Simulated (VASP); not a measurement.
# AgBr: screened Coulomb integrals of an active space by constrained RPA, by functional

AgBr, molecule in box, 2 atoms in the cell.

| Functional | Screened Coulomb integral, mean over all pairs of target states (eV) | Bare Coulomb integral, mean over all pairs (eV) |
|---|---|---|
| PBE | 6.58 | 8.30 |
| LDA | 6.63 | 8.36 |
| r2SCAN | 6.72 | 8.31 |
| PBE0 | 6.75 | 8.21 |

Limits: bands 8 and 9 have equal energies, and equal levels are mixed arbitrarily, so single integrals with them aren't fixed.

## Input of the first row

INCAR.step1:
```
SYSTEM = AgBr
ALGO = Normal ; EDIFF = 1E-7
ENCUT = 350 ; GGA = PE
ISMEAR = -1 ; LASPH = .True.
LCHARG = .False. ; LWAVE = .True.
NELM = 150 ; PREC = Accurate
SIGMA = 0.02
```

INCAR.step2, as INCAR.step1 but for:
```
- NELM = 150
+ LOPTICS = .True.
+ NBANDS = 333
+ NELM = 40
+ NELMIN = 12
```

INCAR.step3:
```
SYSTEM = AgBr
ALGO = CRPA ; ENCUT = 350
ENCUTGW = 80 ; GGA = PE
ISMEAR = -1 ; LASPH = .True.
LCHARG = .False. ; LOCALIZED_BASIS = BLOCH
LWAVE = .False. ; NBANDS = 336
NCRPA_BANDS = 8 9 10 ; NTARGET_STATES = 8 9 10
PREC = Accurate ; PRECFOCK = Fast
SIGMA = 0.02
```

KPOINTS:
```
k-points
0
Gamma
  1 1 1
```

POSCAR:
```
AgBr
1.0
   11.0500000000      0.0000000000      0.0000000000
    0.0000000000      9.7300000000      0.0000000000
    0.0000000000      0.0000000000     10.0300000000
Br Ag
1 1
Direct
    0.5927828100      0.4626618700      0.5515503500
    0.4072171900      0.5373381300      0.4484496500
```

Commands (each step's output is kept before the next begins):
```
cat potpaw_PBE.64/Br_GW/POTCAR potpaw_PBE.64/Ag_GW/POTCAR > POTCAR
cp INCAR.step1 INCAR
mpirun -np 8 vasp_std > vasp.out
cp INCAR.step2 INCAR
mpirun -np 8 vasp_std > vasp.out
cp INCAR.step3 INCAR
mpirun -np 8 vasp_std > vasp.out
```

Changes of the last row against the first:
```
(all steps)
+ LHFCALC = True
+ AEXX = 0.25
```

VASP 6.6.1 took 71 s on 8 cores (Intel Xeon Platinum 8488C (Sapphire Rapids)), a shared host.
